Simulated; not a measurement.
Space group Immm (No. 71). a = 3.562 Å, b = 6.596 Å, c = 8.990 Å, α = 90.00°, β = 90.00°, γ = 90.00°
```csv
atom,site,symmetry,x,y,z
Mg,2a,mmm,0.0000,0.0000,0.0000
Si,8l,m..,0.5000,0.3172,0.1782
N,4h,m2m,0.5000,0.7887,0.0000
```

Equation of state of this MgSi4N2 structure (not necessarily the ground state), with shape and atoms relaxed at each volume where symmetry leaves them free. It has no gap at any of these volumes. All numbers below come from DFT PBE, scalar-relativistic, plane waves, PAW.

Settings: cutoff 420 eV, Γ-centred mesh 10×10×10 on the computed 7-atom cell, Gaussian smearing of 0.10 eV; no spin polarisation.

```tsv
V (Å³/atom)	E − E(largest V) (meV/atom)	P (GPa)
13.276	44.49	16.64
13.729	4.83	11.53
14.181	-21.39	7.13
14.634	-36.02	3.31
15.086	-40.61	-0.01
15.539	-36.49	-2.85
15.992	-24.95	-5.26
16.595	0.00	-7.90
```

Problem. Fit a third-order Birch–Murnaghan equation, E = E0 + (9V0B0/16)·[(x − 1)³B0' + (x − 1)²(6 − 4x)] with x = (V0/V)^(2/3), to E(V).

Solution. V0 = 15.09 Å³/atom, B0 = 101 GPa, B0' = 4.0.

The cell was found from a structure generator's guess, not taken from experiment.

Run times: of two of the runs behind this (PBE cell relaxation; inputs of 7 atoms), the shorter needed 55 s of wall time and the longer 2.4 min, on one thread of Arm Neoverse V1. The hosts were shared, and the program was a development build.
